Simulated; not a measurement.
The calculation used an electronic-structure code, DFT PBE, scalar-relativistic, plane waves, PAW. Each cell gets a short relaxation within its symmetry: 420 eV, a coarse mesh through Γ, smearing of 0.2 eV, at most 16 steps to 0.08 eV/Å and 0.8 GPa. No spin polarisation. Energies are free energies per atom, good to about 0.1 eV/atom between metallic cells, end volumes are rough, and groups of ends are read at 0.1 Å.

Two trial cells of RbAg4, not yet relaxed:

A.

```yaml
crystal:
  lattice:
    - [-2.03737, 3.38348, 3.90346]
    - [2.03737, -3.38348, 3.90346]
    - [2.03737, 3.38348, -3.90346]
  atoms:
    - { symbol: Rb, position: [0.00000, 0.00000, 0.00000] }
    - { symbol: Ag, position: [0.53800, 0.34213, 0.19587] }
    - { symbol: Ag, position: [0.14626, 0.34213, 0.80413] }
    - { symbol: Ag, position: [0.85374, 0.65787, 0.19587] }
    - { symbol: Ag, position: [0.46200, 0.65787, 0.80413] }
```

B.

```yaml
crystal:
  lattice:
    - [5.59383, 0.00000, 0.00000]
    - [0.00000, 5.59383, 0.00000]
    - [0.00000, 0.00000, 4.66330]
  atoms:
    - { symbol: Rb, position: [0.00000, 0.00000, 0.67312] }
    - { symbol: Ag, position: [0.18184, 0.50000, 0.14082] }
    - { symbol: Ag, position: [0.81816, 0.50000, 0.14082] }
    - { symbol: Ag, position: [0.50000, 0.18184, 0.14082] }
    - { symbol: Ag, position: [0.50000, 0.81816, 0.14082] }
```

Question: Which is lower as given, and which after relaxing?

Answer: As given, A is lower by 0.68 eV/atom. Relaxed, A is lower by 0.15 eV/atom, so the order holds. A goes from Immm at 21.5 Å³/atom to Immm at 24.8 Å³/atom and gains 0.58 eV/atom. B goes from P4mm at 29.2 Å³/atom to P4/mmm at 34.3 Å³/atom and gains 1.11 eV/atom. The closest pair in A goes from Ag–Ag at 2.46 Å to Ag–Ag at 2.82 Å. The closest pair in B goes from Ag–Ag at 2.03 Å to Ag–Ag at 2.63 Å. At the end: counting all near atoms (those within 1.25 times the shortest distance at each site; a plus sign parts nearer from farther groups), A has Rb 2+12, Ag 6+1 and B has Rb 18, Ag 3. The lowest end among all the guesses of this search lies 0.15 eV/atom under the better of the two.

Cost: of two of the runs behind this (PBE cell relaxation; inputs of 5 atoms), the shorter needed 61 s of wall time and the longer 2.1 min, on one thread of Intel Xeon Platinum 8259CL (Skylake/Cascade Lake). Launch command: `dft run input.yaml --threads 1 --pin off --max-ram 2560MiB --backend cpu --events-out ev --progress --plain --runs-dir out`. The hosts were shared, and the program was a development build.
